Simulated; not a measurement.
Molecular dynamics on a 1×1×1 supercell (4 atoms) of TlBiS2 (ordering on rocksalt), relaxed with r2SCAN. Forces come from PBE: a Nosé-Hoover thermostat at fixed volume, 1000 K, steps of 3 fs. Classical nuclei, no spin polarisation; a few dozen steps show the first response, not equilibrium. The structure comes from a prototype and may be hypothetical.

```yaml
crystal:
  lattice:
    - [2.0614890842, 1.1902012777, 7.4182535591]
    - [-2.0614890842, 1.1902012777, 7.4182535591]
    - [0.0, -2.3804025553, 7.4182535591]
  atoms:
    - { symbol: Tl, position: [1.0, 0.0, 0.0] }
    - { symbol: Bi, position: [0.5, 0.5, 0.5] }
    - { symbol: S, position: [0.236937734, 0.236937734, 0.236937734] }
    - { symbol: S, position: [0.763062266, 0.763062266, 0.763062266] }
kpoints:
  mp_grid: { grid: [4, 4, 4] }
hamiltonian:
  xc: pbe
scf:
  occupations: { method: fermi_dirac, width: 0.086 }
md:
  ensemble: nvt_nose_hoover
  temperature: 1000
  timestep: 3.0
  n_steps: 20
  initial_velocities: maxwell_boltzmann
  seed: 4440
```

Command: `dft run input.yaml --threads 4 --pin off --max-ram 3686MiB --backend cpu --events-out ev --progress --plain --runs-dir out`. It took 28 s on 4 threads of Arm Neoverse V2, on a shared host, load about 0.9 per core; peak host memory 0.46 GiB.

```
step  t (fs)  T (K)  free energy F from step 0 (meV/atom)  kinetic energy (meV/atom)  largest force (eV/Å)
   0       0   1000                                   0.0                       96.9                  0.11
   1       3   1000                                   0.0                       96.9                  0.10
   2       6    989                                   1.0                       95.9                  0.15
   3       9    969                                   3.0                       94.0                  0.22
   4      12    941                                   5.8                       91.2                  0.31
   5      15    904                                   9.3                       87.7                  0.39
   6      18    863                                  13.4                       83.6                  0.46
   7      21    817                                  17.9                       79.2                  0.52
   8      24    769                                  22.6                       74.6                  0.58
   9      27    721                                  27.4                       69.9                  0.64
  10      30    674                                  32.1                       65.3                  0.70
  11      33    630                                  36.5                       61.1                  0.76
  12      36    590                                  40.6                       57.2                  0.81
  13      39    556                                  44.1                       53.9                  0.85
  14      42    527                                  47.1                       51.1                  0.88
  15      45    506                                  49.5                       49.0                  0.91
  16      48    491                                  51.3                       47.6                  0.92
  17      51    483                                  52.4                       46.8                  0.93
  18      54    481                                  53.0                       46.7                  0.93
  19      57    485                                  53.1                       47.0                  0.92
  20      60    493                                  52.8                       47.8                  0.91
```

The temperature starts at 1000 K, is lowest at step 18 (481 K, 54 fs) and ends at 493 K. The thermostat hasn't had time to restore it. The atoms start on their lattice sites with kinetic energy alone, so much of it first passes into potential energy. 

Positions (Å) and forces (eV/Å) at step 20:
```
Tl   2.021   1.104   7.574     0.225   0.145  -0.695
Bi  -0.030   0.089  11.011     0.391  -0.071   0.816
S    0.187  -0.102   5.227    -0.078   0.370  -0.399
S    0.268   0.071  16.789    -0.537  -0.444   0.277
```
